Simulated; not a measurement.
An ordered 4-atom cell of SrHfN₂ on the wurtzite lattice (P3m1), relaxed with r2SCAN in a plane-wave code. The symmetry is P3m1 (No. 156, trigonal); conventional cell a = 3.683 Å, c = 6.212 Å, 18.24 Å³ an atom. Sr has 4 N at 2.37–2.74 Å; Hf has 4 N at 1.91–2.19 Å; N has 3 Hf at 2.19 Å and 1 Sr at 2.74 Å; N has 1 Hf at 1.91 Å and 3 Sr at 2.37 Å.

The axes x, y and z are those of this cell:
```
Sr Hf N
1.0
     3.68264    0.00000    0.00000
    -1.84132    3.18926    0.00000
     0.00000    0.00000    6.21177
Sr Hf N
1 1 2
Cartesian
  0.0000 2.1262 -0.0756
  1.8413 1.0631 3.1868
  0.0000 2.1262 2.6668
  1.8413 1.0631 5.0925
```

Unstrained: PBE gives an indirect gap of 1.566 eV, from H to Γ; the least direct gap is 2.113 eV at H. r2SCAN gives an indirect gap of 1.912 eV, from H to Γ; the least direct gap is 2.428 eV at H. HSE06 gives an indirect gap of 2.461 eV, from H to Γ; the least direct gap is 3.120 eV at H. Meshes: PBE 12×12×4, r2SCAN 12×12×4, HSE06 6×6×4. Strains are changes of length per length. After each strain the atoms were relaxed again with r2SCAN within the symmetry that the strain leaves, so tilts or polar shifts that break it weren't tested; points keep the names that they have in the unstrained zone. No spin polarisation. The prototype was imposed, so other structures may be more stable.

(1) Apply epitaxial +3.05 % in the xy plane, free normal strain -2.78 %. How far does the gap move, against the unstrained cell?

Results:

(1) PBE: the gap goes from 1.566 to 1.542 eV (-0.024 eV). r2SCAN: the gap goes from 1.912 to 1.887 eV (-0.025 eV). HSE06: the gap goes from 2.461 to 2.432 eV (-0.029 eV). The r2SCAN energy rises by 17.1 meV an atom.

Spin-orbit coupling is left out, which matters wherever the heavy atoms make up the band edges.

The meshes of the hybrids are coarse, so their gaps aren't converged to the digits shown.

Wall-clock times with 4 atoms in the input: PBE single point (2 runs), 4.4 to 5.6 s each; r2SCAN single point (2 runs), 8.6 to 11 s each; HSE06 single point (2 runs), 81 to 85 s each. They ran on 4 threads of Intel Xeon Platinum 8259CL (Skylake/Cascade Lake), where recorded. Launch command of the longest: `dft run input.yaml --threads 4 --pin off --max-ram 4608MiB --backend cpu --events-out ev --progress --plain --runs-dir out`. Each time covers all that its run computed. Some hosts were shared with other jobs. The program was a development build.
